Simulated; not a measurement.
Computed with DFT PBE, scalar-relativistic, plane waves, PAW. All cells share a 420 eV cutoff and Γ-centred k meshes spaced at most about 0.3 Å⁻¹ (about 0.25 or finer for metals, 2π included). No spin polarisation.

Each guess is relaxed in cell and atoms at zero pressure, on a coarse mesh first where it starts far from rest and then on a converged one. The steps can't lower the symmetry of the start, but it can rise. Energies are static (0 K, no zero-point motion).

Two unrelaxed guesses for Ba₃Zn₂H₃:

Guess 1.

```
CELL_PARAMETERS angstrom
4.06344 0.00000 0.00000
0.00000 4.06344 0.00000
0.00000 0.00000 9.18002
ATOMIC_POSITIONS crystal
Ba 0.00000 0.00000 0.50000
Ba 0.00000 0.00000 0.00000
Ba 0.50000 0.50000 0.50000
Zn 0.50000 0.00000 0.74962
Zn 0.00000 0.50000 0.25038
H 0.00000 0.50000 0.75254
H 0.50000 0.00000 0.24746
H 0.50000 0.50000 0.00000
```

Guess 2.

```
CELL_PARAMETERS angstrom
5.68333 0.00000 0.00000
0.00000 5.68333 0.00000
0.00000 0.00000 5.68333
ATOMIC_POSITIONS crystal
Ba 0.00000 0.50000 0.50000
Ba 0.50000 0.00000 0.50000
Ba 0.50000 0.50000 0.00000
Zn 0.50000 0.50000 0.50000
Zn 0.00000 0.00000 0.00000
H 0.50000 0.00000 0.00000
H 0.00000 0.50000 0.00000
H 0.00000 0.00000 0.50000
```

Task: Do they relax into the same structure? If not, which is lower?

Result: No. Guess 2 ends lower, by 19 meV/atom. Guess 1: P-4m2 at 18.9 Å³/atom → P-4m2 at 30.4 Å³/atom; Guess 2: Pm-3m at 22.9 Å³/atom → Pm-3m at 29.1 Å³/atom. Counting H atoms around Ba and Zn (those within 1.25 times the shortest such distance or 1.15 times the sum of covalent radii, 1.27 where that leaves under three; the shortest distance is added where it exceeds 1.18 times the sum of covalent radii; a slash parts the counts of unlike sites), the end of guess 1 has Ba 4/4 from 3.7 Å, Zn 1 and the end of guess 2 has Ba 4, Zn 6 from 3.1 Å/12 from 4.4 Å. End of guess 1. Conventional cell: a = 5.286 Å, c = 8.707 Å. Ba on its first site is surrounded by 4 H at 2.64 Å and 4 Zn at 3.37 Å; around Zn lie 1 H at 2.03 Å, 6 Ba at 3.37–3.48 Å and 2 H at 3.48 Å; H on a site of symmetry 2mm is surrounded by 1 Zn at 2.03 Å and 4 Ba at 2.64 Å; 3 more sites not described. End of guess 2. Conventional cell: a = 6.152 Å. Around Ba lie 2 Zn at 3.08 Å and 4 H at 3.08 Å; Zn on its first site has 6 Ba at 3.08 Å; H has 2 Zn at 3.08 Å and 4 Ba at 3.08 Å; 1 more site not described.

Ends held by symmetry can be saddle points. Even the lowest of the cells shown lies +0.06 eV/atom against the elements. For metals, differences of a few meV/atom aren't resolved. H stands nearly free of neighbours here, and without spin polarisation the energy of such atoms comes out too high. With hydrogen, zero-point motion can shift such differences by 10 meV/atom or more. Some structure types and database cells were kept out of the candidates from the start, so a known form may be missing.
